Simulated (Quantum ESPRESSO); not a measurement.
# BP (F-43m): zone-centre phonons, part 3 of 4

Aim: the zone-centre modes of BP (F-43m).

Quantum ESPRESSO 7.5; DFT LDA, scalar-relativistic, plane waves, PseudoDojo norm-conserving pseudopotentials.

So far. Step 6 (Modes with the sum rule): The rule moves no optical mode by more than 0.1 cm⁻¹. Step 7 (Modes along a direction of q (1 0 0)): The field moves one mode, from 821 to 829 cm⁻¹; the others stay.

## (9) Zone-centre response, volume × 0.94

It starts from a fresh copy of the ground state of step 8.

Contents of ph.in:

```
phonons
&INPUTPH
  prefix = 'x'
  outdir = './tmp'
  fildyn = 's.dyn'
  tr2_ph = 1.0d-18
  epsil  = .true.
/
0.000000000000 0.000000000000 0.000000000000
```

Started as:

```bash
$ OMP_NUM_THREADS=1 mpirun -n 4 ph.x -nk 4 -in ph.in > ph.out
```

What it wrote:

```text
[banners, grids, parts of the stress and lines that vanish by symmetry left out]
[banner, memory and clock lines left out]
Program PHONON v.7.5

     ./tmp/x.save/

     IMPORTANT: XC functional enforced from input :
     Exchange-correlation= PW
                           (   1   4   0   0   0   0   0)
     Any further DFT definition will be discarded
     Please, verify this is what you really want

     G-vector sticks info

     Reading collected, re-writing distributed wavefunctions in ./tmp/

     Number and degeneracy of irreps per q-point
       N         xq(1)         xq(2)         xq(3)   N irreps
       1   0.000000000   0.000000000   0.000000000       2
        3   3

     Calculation of q =    0.0000000   0.0000000   0.0000000

     phonons

     bravais-lattice index     =            0
     lattice parameter (alat)  =       5.8734  a.u.
     unit-cell volume          =     143.2728 (a.u.)^3
     number of atoms/cell      =            2
     number of atomic types    =            2
     kinetic-energy cut-off    =      84.0000  Ry
     charge density cut-off    =     336.0000  Ry
     convergence threshold     =      1.0E-18
     beta                      =       0.7000
     number of iterations used =            4
     Exchange-correlation= PW
                           (   1   4   0   0   0   0   0)

     celldm(1)=    5.87345  celldm(2)=    0.00000  celldm(3)=    0.00000
     celldm(4)=    0.00000  celldm(5)=    0.00000  celldm(6)=    0.00000

     crystal axes: (cart. coord. in units of alat)
               a(1) = ( -0.7071  0.0000  0.7071 )
               a(2) = (  0.0000  0.7071  0.7071 )
               a(3) = ( -0.7071  0.7071  0.0000 )

     reciprocal axes: (cart. coord. in units 2 pi/alat)
               b(1) = ( -0.7071 -0.7071  0.7071 )
               b(2) = (  0.7071  0.7071  0.7071 )
               b(3) = ( -0.7071  0.7071 -0.7071 )

     Atoms inside the unit cell:

     Cartesian axes

     site n.  atom      mass           positions (alat units)
        1  B      10.8100   tau(    1) = (    0.00000    0.00000    0.00000  )
        2  P      30.9738   tau(    2) = (   -0.35355    0.35355    0.35355  )

     Computing dynamical matrix for
                    q = (   0.0000000   0.0000000   0.0000000 )

     25 Sym.Ops. (with q -> -q+G )

     G cutoff =  293.6063  (  15009 G-vectors)     FFT grid: ( 36, 36, 36)
     number of k points=    72
                       cart. coord. in units 2pi/alat
        k(    1) = (   0.0000000   0.0000000   0.0000000), wk =   0.0011574
        k(    2) = (  -0.0589256   0.0589256  -0.0589256), wk =   0.0092593
        k(    3) = (  -0.1178511   0.1178511  -0.1178511), wk =   0.0092593
        [... further k-points left out ...]

     PseudoPot. # 1 for B  read from file:
     ./pseudo/B.upf
     Pseudo is Norm-conserving + core correction, Zval =  3.0
     Using radial grid of 1498 points,  4 beta functions with:
                l(1) =   0
                l(2) =   0
                l(3) =   1
                l(4) =   1

     PseudoPot. # 2 for P  read from file:
     ./pseudo/P.upf
     Pseudo is Norm-conserving + core correction, Zval =  5.0
     Using radial grid of 1298 points,  6 beta functions with:
                l(1) =   0
                l(2) =   0
                l(3) =   1
                l(4) =   1
                l(5) =   2
                l(6) =   2

     Mode symmetry, T_d (-43m)  point group:

     Electric field:
     Dielectric constant
     Born effective charges as d Force / d E

     Atomic displacements:
     There are    2 irreducible representations

     Representation     1      3 modes -  To be done

     Representation     2      3 modes -  To be done

     Alpha used in Ewald sum =   2.8000

     Electric Fields Calculation

      iter #   1   av.it.:   6.7
      thresh= 1.000E-02 alpha_mix =  0.700 |ddv_scf|^2 =  1.094E-07

      iter #   2   av.it.:  11.6
      thresh= 3.307E-05 alpha_mix =  0.700 |ddv_scf|^2 =  1.759E-09

      iter #   3   av.it.:  11.7
      thresh= 4.194E-06 alpha_mix =  0.700 |ddv_scf|^2 =  4.106E-11

      iter #   4   av.it.:  11.9
      thresh= 6.408E-07 alpha_mix =  0.700 |ddv_scf|^2 =  2.340E-13

      iter #   5   av.it.:  11.5
      thresh= 4.837E-08 alpha_mix =  0.700 |ddv_scf|^2 =  9.615E-15

      iter #   6   av.it.:  11.3
      thresh= 9.805E-09 alpha_mix =  0.700 |ddv_scf|^2 =  3.996E-17

      iter #   7   av.it.:  11.4
      thresh= 6.321E-10 alpha_mix =  0.700 |ddv_scf|^2 =  9.266E-19

     End of electric fields calculation

          Dielectric constant in cartesian axis

          (       9.141979430       0.000000000      -0.000000000 )
          (       0.000000000       9.141979430       0.000000000 )
          (       0.000000000       0.000000000       9.141979430 )

          Effective charges (d Force / dE) in cartesian axis without acoustic sum rule applied (asr)

           atom    1  B     Mean Z*:       -0.84620
      Ex  (       -0.84620       -0.00000       -0.00000 )
      Ey  (        0.00000       -0.84620       -0.00000 )
      Ez  (       -0.00000       -0.00000       -0.84620 )
           atom    2  P     Mean Z*:        0.84233
      Ex  (        0.84233        0.00000        0.00000 )
      Ey  (        0.00000        0.84233        0.00000 )
      Ez  (        0.00000        0.00000        0.84233 )

          Effective charges Sum: Mean:       -0.00388
             -0.00388        0.00000       -0.00000
              0.00000       -0.00388        0.00000
              0.00000        0.00000       -0.00388

          Effective charges (d Force / dE) in cartesian axis with asr applied:
           atom    1  B     Mean Z*:       -0.84427
      E*x (       -0.84427       -0.00000       -0.00000 )
      E*y (       -0.00000       -0.84427       -0.00000 )
      E*z (       -0.00000       -0.00000       -0.84427 )
           atom    2  P     Mean Z*:        0.84427
      E*x (        0.84427        0.00000        0.00000 )
      E*y (        0.00000        0.84427        0.00000 )
      E*z (        0.00000        0.00000        0.84427 )

     Representation #   1 modes #   1   2   3

     Self-consistent Calculation

      iter #   1   av.it.:   6.7
      thresh= 1.000E-02 alpha_mix =  0.700 |ddv_scf|^2 =  3.964E-08

      iter #   2   av.it.:  11.7
      thresh= 1.991E-05 alpha_mix =  0.700 |ddv_scf|^2 =  8.997E-10

      iter #   3   av.it.:  11.6
      thresh= 2.999E-06 alpha_mix =  0.700 |ddv_scf|^2 =  5.991E-11

      iter #   4   av.it.:  11.4
      thresh= 7.740E-07 alpha_mix =  0.700 |ddv_scf|^2 =  1.323E-13

      iter #   5   av.it.:  11.5
      thresh= 3.637E-08 alpha_mix =  0.700 |ddv_scf|^2 =  5.103E-15

      iter #   6   av.it.:  12.0
      thresh= 7.144E-09 alpha_mix =  0.700 |ddv_scf|^2 =  1.520E-17

      iter #   7   av.it.:  11.8
      thresh= 3.899E-10 alpha_mix =  0.700 |ddv_scf|^2 =  5.792E-19

     End of self-consistent calculation

     Convergence has been achieved

     Representation #   2 modes #   4   5   6

     Self-consistent Calculation

      iter #   1   av.it.:   7.0
      thresh= 1.000E-02 alpha_mix =  0.700 |ddv_scf|^2 =  4.495E-08

      iter #   2   av.it.:  12.0
      thresh= 2.120E-05 alpha_mix =  0.700 |ddv_scf|^2 =  1.750E-10

      iter #   3   av.it.:  11.9
      thresh= 1.323E-06 alpha_mix =  0.700 |ddv_scf|^2 =  1.029E-11

      iter #   4   av.it.:  12.0
      thresh= 3.208E-07 alpha_mix =  0.700 |ddv_scf|^2 =  5.293E-14

      iter #   5   av.it.:  11.9
      thresh= 2.301E-08 alpha_mix =  0.700 |ddv_scf|^2 =  1.585E-15

      iter #   6   av.it.:  12.1
      thresh= 3.981E-09 alpha_mix =  0.700 |ddv_scf|^2 =  6.489E-18

      iter #   7   av.it.:  11.8
      thresh= 2.547E-10 alpha_mix =  0.700 |ddv_scf|^2 =  2.420E-19

     End of self-consistent calculation

     Convergence has been achieved

     Number of q in the star =    1
     List of q in the star:
          1   0.000000000   0.000000000   0.000000000

          Dielectric constant in cartesian axis

          (       9.141979430       0.000000000      -0.000000000 )
          (       0.000000000       9.141979430       0.000000000 )
          (       0.000000000       0.000000000       9.141979430 )

          Effective charges (d Force / dE) in cartesian axis without acoustic sum rule applied (asr)

           atom    1  B     Mean Z*:       -0.84620
      Ex  (       -0.84620       -0.00000       -0.00000 )
      Ey  (        0.00000       -0.84620       -0.00000 )
      Ez  (       -0.00000       -0.00000       -0.84620 )
           atom    2  P     Mean Z*:        0.84233
      Ex  (        0.84233        0.00000        0.00000 )
      Ey  (        0.00000        0.84233        0.00000 )
      Ez  (        0.00000        0.00000        0.84233 )

          Effective charges Sum: Mean:       -0.00388
             -0.00388        0.00000       -0.00000
              0.00000       -0.00388        0.00000
              0.00000        0.00000       -0.00388

          Effective charges (d Force / dE) in cartesian axis with asr applied:
           atom    1  B     Mean Z*:       -0.84427
      E*x (       -0.84427       -0.00000       -0.00000 )
      E*y (       -0.00000       -0.84427       -0.00000 )
      E*z (       -0.00000       -0.00000       -0.84427 )
           atom    2  P     Mean Z*:        0.84427
      E*x (        0.84427        0.00000        0.00000 )
      E*y (        0.00000        0.84427        0.00000 )
      E*z (        0.00000        0.00000        0.84427 )

     Diagonalizing the dynamical matrix

     q = (    0.000000000   0.000000000   0.000000000 )

 **************************************************************************
     freq (    1) =       0.004350 [THz] =       0.145105 [cm-1]
     freq (    2) =       0.004350 [THz] =       0.145105 [cm-1]
     freq (    3) =       0.004350 [THz] =       0.145105 [cm-1]
     freq (    4) =      26.176512 [THz] =     873.154464 [cm-1]
     freq (    5) =      26.176512 [THz] =     873.154464 [cm-1]
     freq (    6) =      26.176512 [THz] =     873.154464 [cm-1]
 **************************************************************************

     Mode symmetry, T_d (-43m)  point group:

     freq (   1-   3) =          0.1  [cm-1]   --> T_2  G_15 P_4   I+R
     freq (   4-   6) =        873.2  [cm-1]   --> T_2  G_15 P_4   I+R
```

Wall time 39 s (4 MPI ranks of Intel Xeon Platinum 8375C at 2.90GHz (Ice Lake), shared host); 2.6 min of CPU time.

This step gave:

```yaml
miss_of_the_charge_sum_rule: 0.003870 e
largest_acoustic_frequency_at_the_zone_centre_before_the_sum_rule: 0.15 cm⁻¹
highest_optical_zone_centre_mode_no_lo_to_term: 873.1 cm⁻¹
lowest_optical_zone_centre_mode: 873.1 cm⁻¹
mean_high_frequency_dielectric_constant: 9.142
largest_born_charge_in_size_third_of_the_trace: 0.8462 e
```

Born charge (rows field, columns displacement), before the sum rule (e), principal values of the symmetric part by kind of site:

```csv
atom,atoms with these values,low,middle,high,mean
B1,1,-0.8462,-0.8462,-0.8462,-0.8462
P2,1,0.8423,0.8423,0.8423,0.8423
```

In full for P2:

```
0.8423 0.0000 0.0000
0.0000 0.8423 0.0000
0.0000 0.0000 0.8423
```

High-frequency dielectric tensor:

```
9.14 0.00 0.00
0.00 9.14 0.00
0.00 0.00 9.14
```

The highest optical mode without the LO-TO term lies at 873.1 cm⁻¹.

## (10) Ground state, volume × 0.97

Contents of scf.in:

```
&CONTROL
  calculation = 'scf'
  prefix      = 'x'
  outdir      = './tmp'
  pseudo_dir  = './pseudo'
  tprnfor     = .true.
  tstress     = .true.
/
&SYSTEM
  ibrav       = 0
  nat         = 2
  ntyp        = 2
  ecutwfc     = 84.0
  occupations = 'fixed'
  nbnd        = 6
/
&ELECTRONS
  conv_thr         = 1.0d-12
  mixing_beta      = 0.7
  electron_maxstep = 100
/
ATOMIC_SPECIES
 B      10.8100  B.upf
 P      30.9738  P.upf
CELL_PARAMETERS angstrom
    -2.220889971    0.000000000    2.220889971
     0.000000000    2.220889971    2.220889971
    -2.220889971    2.220889971    0.000000000
ATOMIC_POSITIONS crystal
 B      0.000000000   0.000000000   0.000000000
 P      0.250000000   0.250000000   0.250000000
K_POINTS automatic
 12 12 12 0 0 0
```

Started as:

```bash
$ OMP_NUM_THREADS=1 mpirun -n 4 pw.x -nk 4 -in scf.in > scf.out
```

What it wrote:

```text
[banners, grids, parts of the stress and lines that vanish by symmetry left out]
[banner, memory and clock lines left out]
Program PWSCF v.7.5

[...]
kinetic-energy cutoff     =      84.0000  Ry
     charge density cutoff     =     336.0000  Ry
     scf convergence threshold =      1.0E-12
[...]
Exchange-correlation= SLA  PW   NOGX NOGC
                           (   1   4   0   0   0   0   0)
[...]
24 Sym. Ops. (no inversion) found
[...]
number of k points=    72
[...]
End of self-consistent calculation
[...]
highest occupied, lowest unoccupied level (ev):     9.9076   11.0274
!    total energy              =     -19.89128533 Ry
[...]
convergence has been achieved in  10 iterations
[...]
atom    1 type  1   force =     0.00000000   -0.00000000   -0.00000000
     atom    2 type  2   force =     0.00000000    0.00000000   -0.00000000
     Total force =     0.000000     Total SCF correction =     0.000000
[...]
total   stress  (Ry/bohr**3)                   (kbar)     P=       56.23
[...]
XML data file, charge density, pseudopotentials, collected wavefunctions
```

It took 4.6 s on 4 MPI ranks; 17 s of CPU time.

Numbers from this step:

| Item | Value |
| --- | --- |
| volume per atom | 10.95 Å³ |
| pressure | 5.623 GPa |
| gap on the k-mesh | 1.120 eV |

## (11) Linear response at Γ, volume × 0.97

It starts from a fresh copy of the ground state of step 10.

ph.in is that of step 9.

Started as:

```bash
$ OMP_NUM_THREADS=1 mpirun -n 4 ph.x -nk 4 -in ph.in > ph.out
```

What it wrote:

```text
[banners, grids, parts of the stress and lines that vanish by symmetry left out]
[banner, memory and clock lines left out]
Program PHONON v.7.5

[...]
Exchange-correlation= PW
                           (   1   4   0   0   0   0   0)
[...]
kinetic-energy cut-off    =      84.0000  Ry
     charge density cut-off    =     336.0000  Ry
     convergence threshold     =      1.0E-18
[...]
Exchange-correlation= PW
                           (   1   4   0   0   0   0   0)
[...]
q = (   0.0000000   0.0000000   0.0000000 )
     25 Sym.Ops. (with q -> -q+G )
     G cutoff =  299.8205  (  15353 G-vectors)     FFT grid: ( 36, 36, 36)
     number of k points=    72
[...]
Mode symmetry, T_d (-43m)  point group:
[...]
Dielectric constant
[...]
End of electric fields calculation
          Dielectric constant in cartesian axis
          (       9.148097282      -0.000000000      -0.000000000 )
[...]
Ey  (        0.00000       -0.74370       -0.00000 )
      Ez  (       -0.00000       -0.00000       -0.74370 )
           atom    2  P     Mean Z*:        0.73995
      Ex  (        0.73995        0.00000        0.00000 )
      Ey  (        0.00000        0.73995       -0.00000 )
      Ez  (        0.00000       -0.00000        0.73995 )
          Effective charges Sum: Mean:       -0.00375
[...]
Effective charges (d Force / dE) in cartesian axis with asr applied:
           atom    1  B     Mean Z*:       -0.74182
[...]
atom    2  P     Mean Z*:        0.74182
[...]
q = (    0.000000000   0.000000000   0.000000000 )
[...]
freq (    1) =      -0.021219 [THz] =      -0.707778 [cm-1]
     freq (    2) =      -0.021219 [THz] =      -0.707778 [cm-1]
     freq (    3) =      -0.021219 [THz] =      -0.707778 [cm-1]
     freq (    4) =      25.376468 [THz] =     846.467872 [cm-1]
     freq (    5) =      25.376468 [THz] =     846.467872 [cm-1]
     freq (    6) =      25.376468 [THz] =     846.467872 [cm-1]
[...]
Mode symmetry, T_d (-43m)  point group:
     freq (   1-   3) =         -0.7  [cm-1]   --> T_2  G_15 P_4   I+R
     freq (   4-   6) =        846.5  [cm-1]   --> T_2  G_15 P_4   I+R
```

Run time: 39 s. Hardware: 4 MPI ranks.

Read from the output:

```yaml
miss_of_the_charge_sum_rule: 0.003750 e
largest_acoustic_frequency_at_the_zone_centre_before_the_sum_rule: -0.71 cm⁻¹
highest_optical_zone_centre_mode_no_lo_to_term: 846.5 cm⁻¹
lowest_optical_zone_centre_mode: 846.5 cm⁻¹
mean_high_frequency_dielectric_constant: 9.148
largest_born_charge_in_size_third_of_the_trace: 0.7437 e
```

Born charge (rows field, columns displacement), before the sum rule (e), principal values of the symmetric part by kind of site:

| atom | atoms with these values | low | middle | high | mean |
| --- | --- | --- | --- | --- | --- |
| B1 | 1 | -0.7437 | -0.7437 | -0.7437 | -0.7437 |
| P2 | 1 | 0.7400 | 0.7400 | 0.7400 | 0.7400 |

In full for B1:

```
-0.7437  0.0000  0.0000
 0.0000 -0.7437  0.0000
 0.0000  0.0000 -0.7437
```

The highest optical mode without the LO-TO term lies at 846.5 cm⁻¹, -26.7 from the run before.

## (12) Self-consistent run for the response, volume × 1.03

scf.in, as its differences from that of step 10:

```diff
@@ -25,5 +25,5 @@
 CELL_PARAMETERS angstrom
-    -2.220889971    0.000000000    2.220889971
-     0.000000000    2.220889971    2.220889971
-    -2.220889971    2.220889971    0.000000000
+    -2.265768527    0.000000000    2.265768527
+     0.000000000    2.265768527    2.265768527
+    -2.265768527    2.265768527    0.000000000
 ATOMIC_POSITIONS crystal
```

Started as:

```bash
$ OMP_NUM_THREADS=1 mpirun -n 4 pw.x -nk 4 -in scf.in > scf.out
```

What it wrote:

```text
[banners, grids, parts of the stress and lines that vanish by symmetry left out]
[banner, memory and clock lines left out]
Program PWSCF v.7.5

[...]
kinetic-energy cutoff     =      84.0000  Ry
     charge density cutoff     =     336.0000  Ry
     scf convergence threshold =      1.0E-12
[...]
Exchange-correlation= SLA  PW   NOGX NOGC
                           (   1   4   0   0   0   0   0)
[...]
24 Sym. Ops. (no inversion) found
[...]
number of k points=    72
[...]
c_bands:  1 eigenvalues not converged
[...]
End of self-consistent calculation
[...]
highest occupied, lowest unoccupied level (ev):     9.0796   10.2726
!    total energy              =     -19.89136399 Ry
[...]
convergence has been achieved in  10 iterations
[...]
atom    1 type  1   force =     0.00000000   -0.00000000    0.00000000
     atom    2 type  2   force =     0.00000000    0.00000000    0.00000000
     Total force =     0.000000     Total SCF correction =     0.000000
[...]
total   stress  (Ry/bohr**3)                   (kbar)     P=      -48.97
[...]
XML data file, charge density, pseudopotentials, collected wavefunctions
```

Wall time 4.7 s (4 MPI ranks).

Read from the output:

- volume per atom: 11.63 Å³
- pressure: -4.897 GPa
- gap on the k-mesh: 1.193 eV

## (13) Zone-centre response, volume × 1.03

It starts from a fresh copy of the ground state of step 12.

ph.in is that of step 11.

Started as:

```bash
$ OMP_NUM_THREADS=1 mpirun -n 4 ph.x -nk 4 -in ph.in > ph.out
```

What it wrote:

```text
[banners, grids, parts of the stress and lines that vanish by symmetry left out]
[banner, memory and clock lines left out]
Program PHONON v.7.5

[...]
Exchange-correlation= PW
                           (   1   4   0   0   0   0   0)
[...]
kinetic-energy cut-off    =      84.0000  Ry
     charge density cut-off    =     336.0000  Ry
     convergence threshold     =      1.0E-18
[...]
Exchange-correlation= PW
                           (   1   4   0   0   0   0   0)
[...]
q = (   0.0000000   0.0000000   0.0000000 )
     25 Sym.Ops. (with q -> -q+G )
     G cutoff =  312.0602  (  16361 G-vectors)     FFT grid: ( 36, 36, 36)
     number of k points=    72
[...]
Mode symmetry, T_d (-43m)  point group:
[...]
Dielectric constant
[...]
End of electric fields calculation
          Dielectric constant in cartesian axis
          (       9.176055753      -0.000000000       0.000000000 )
[...]
Ey  (        0.00000       -0.55039        0.00000 )
      Ez  (        0.00000        0.00000       -0.55039 )
           atom    2  P     Mean Z*:        0.54682
      Ex  (        0.54682        0.00000        0.00000 )
      Ey  (        0.00000        0.54682       -0.00000 )
      Ez  (        0.00000       -0.00000        0.54682 )
          Effective charges Sum: Mean:       -0.00356
[...]
Effective charges (d Force / dE) in cartesian axis with asr applied:
           atom    1  B     Mean Z*:       -0.54860
[...]
atom    2  P     Mean Z*:        0.54860
[...]
q = (    0.000000000   0.000000000   0.000000000 )
[...]
freq (    1) =      -0.010966 [THz] =      -0.365772 [cm-1]
     freq (    2) =      -0.010966 [THz] =      -0.365772 [cm-1]
     freq (    3) =      -0.010966 [THz] =      -0.365772 [cm-1]
     freq (    4) =      23.897482 [THz] =     797.134206 [cm-1]
     freq (    5) =      23.897482 [THz] =     797.134206 [cm-1]
     freq (    6) =      23.897482 [THz] =     797.134206 [cm-1]
[...]
Mode symmetry, T_d (-43m)  point group:
     freq (   1-   3) =         -0.4  [cm-1]   --> T_2  G_15 P_4   I+R
     freq (   4-   6) =        797.1  [cm-1]   --> T_2  G_15 P_4   I+R
```

Elapsed: 41 s, on 4 MPI ranks; 2.7 min of CPU time.

Read from the output:

* miss of the charge sum rule: 0.003570 e
* largest acoustic frequency at the zone centre before the sum rule: -0.37 cm⁻¹
* highest optical zone-centre mode (no LO-TO term): 797.1 cm⁻¹
* lowest optical zone-centre mode: 797.1 cm⁻¹
* mean high-frequency dielectric constant: 9.176
* largest Born charge in size (third of the trace): 0.5504 e

Born charge (rows field, columns displacement), before the sum rule (e), principal values of the symmetric part by kind of site:

```
atom  atoms with these values      low   middle     high     mean
  B1                        1  -0.5504  -0.5504  -0.5504  -0.5504
  P2                        1   0.5468   0.5468   0.5468   0.5468
```

In full for P2:

```
0.5468 0.0000 0.0000
0.0000 0.5468 0.0000
0.0000 0.0000 0.5468
```

The highest optical mode without the LO-TO term lies at 797.1 cm⁻¹, -49.3 from the run before.

(Part 3 of 4 ends here.)

[Host names and launcher messages were left out of these logs when they were recorded.]

[Logs are printed without paths, hosts, clocks, repeated set-up lines and the standing remarks that a program may print on its own settings, such as how far it seeks lower states.]

[Hosts, paths, dates, database ids (printed as entryN), source tags and the programs' standing remarks are cut or masked in the printed files.]
